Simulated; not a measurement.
The base level is DFT PBE, scalar-relativistic, plane waves, PAW. All cells share a 420 eV cutoff and Γ-centred k meshes spaced about 0.3 Å⁻¹ or finer (0.25 for metals, 2π included). No spin polarisation.

Structures of Li3YIr3Pd, relaxed with PBE:

A.

```cif
data_structure
_symmetry_space_group_name_H-M 'P4mm'
_symmetry_Int_Tables_number 99
_cell_length_a 4.2573
_cell_length_b 4.2573
_cell_length_c 6.9151
_cell_angle_alpha 90.000
_cell_angle_beta 90.000
_cell_angle_gamma 90.000
_cell_volume 125.33
loop_
_atom_site_label
_atom_site_type_symbol
_atom_site_symmetry_multiplicity
_atom_site_Wyckoff_symbol
_atom_site_fract_x
_atom_site_fract_y
_atom_site_fract_z
_atom_site_occupancy
Li1 Li 2 c 0.50000 0.00000 0.63386 1
Li2 Li 1 b 0.50000 0.50000 0.83135 1
Y1 Y 1 a 0.00000 0.00000 0.34753 1
Pd1 Pd 1 b 0.50000 0.50000 0.33718 1
Ir1 Ir 2 c 0.50000 0.00000 0.04769 1
Ir2 Ir 1 a 0.00000 0.00000 0.84317 1
```

B.

```cif
data_structure
_symmetry_space_group_name_H-M 'R-3m:H'
_symmetry_Int_Tables_number 166
_cell_length_a 5.6497
_cell_length_b 5.6497
_cell_length_c 13.1864
_cell_angle_alpha 90.000
_cell_angle_beta 90.000
_cell_angle_gamma 120.000
_cell_volume 364.51
loop_
_atom_site_label
_atom_site_type_symbol
_atom_site_symmetry_multiplicity
_atom_site_Wyckoff_symbol
_atom_site_fract_x
_atom_site_fract_y
_atom_site_fract_z
_atom_site_occupancy
Li1 Li 9 d 0.16667 0.33333 0.83333 1
Y1 Y 3 b 0.33333 0.66667 0.16667 1
Pd1 Pd 3 a 0.00000 0.00000 0.00000 1
Ir1 Ir 9 e 0.16667 0.33333 0.33333 1
```

With PBE the energies per atom relative to A are: B −115 meV.

Task: Does r2SCAN, as single points on these cells at 500 eV, keep the order?

Result: The order stays B < A.

| cell | group | coarse PBE screen (meV/atom, to 10) | PBE, fine mesh (meV/atom) | r2SCAN at the PBE cell (meV/atom) | r2SCAN pressure (GPa) | gap PBE (eV) | gap r2SCAN (eV) |
| --- | --- | --- | --- | --- | --- | --- | --- |
| A | P4mm | 0 | 0 | 0 | -2.6 | 0.00 | 0.00 |
| B | R-3m | -120 | -115 | -126 | -2.7 | 0.00 | 0.00 |

Energies count from A, gaps are read on the mesh, and pressure is positive in compression.

Spin–orbit coupling, which can matter for Ir, is left out. Trial moments fell under 0.15 μB along the way in P4mm and R-3m; another start might hold them. B has imaginary phonons (to 69i cm⁻¹ on its k mesh, which matters in a metal), so it may be a saddle point. A kick in its own cell came back all the same. Other cells relaxed within their symmetry can be saddle points.

Wall time of the runs, where recorded: PBE single point (2 runs, 8 atoms), 24 to 26 s each on one thread; r2SCAN single point (2 runs, 8 atoms), 17 to 40 s each on one thread; PBE cell relaxation (2 runs, 8 atoms), 23 s to 1.8 min each on one thread; PBE phonon run, 11 min on 3 threads. They ran on Intel Xeon 6975P-C (Granite Rapids). Launch command of the longest: `dft run input.yaml --threads 3 --pin off --max-ram 7680MiB --backend cpu --events-out ev --progress --plain --runs-dir out`. This isn't a like-for-like benchmark. The hosts were shared, and the program was a development build.
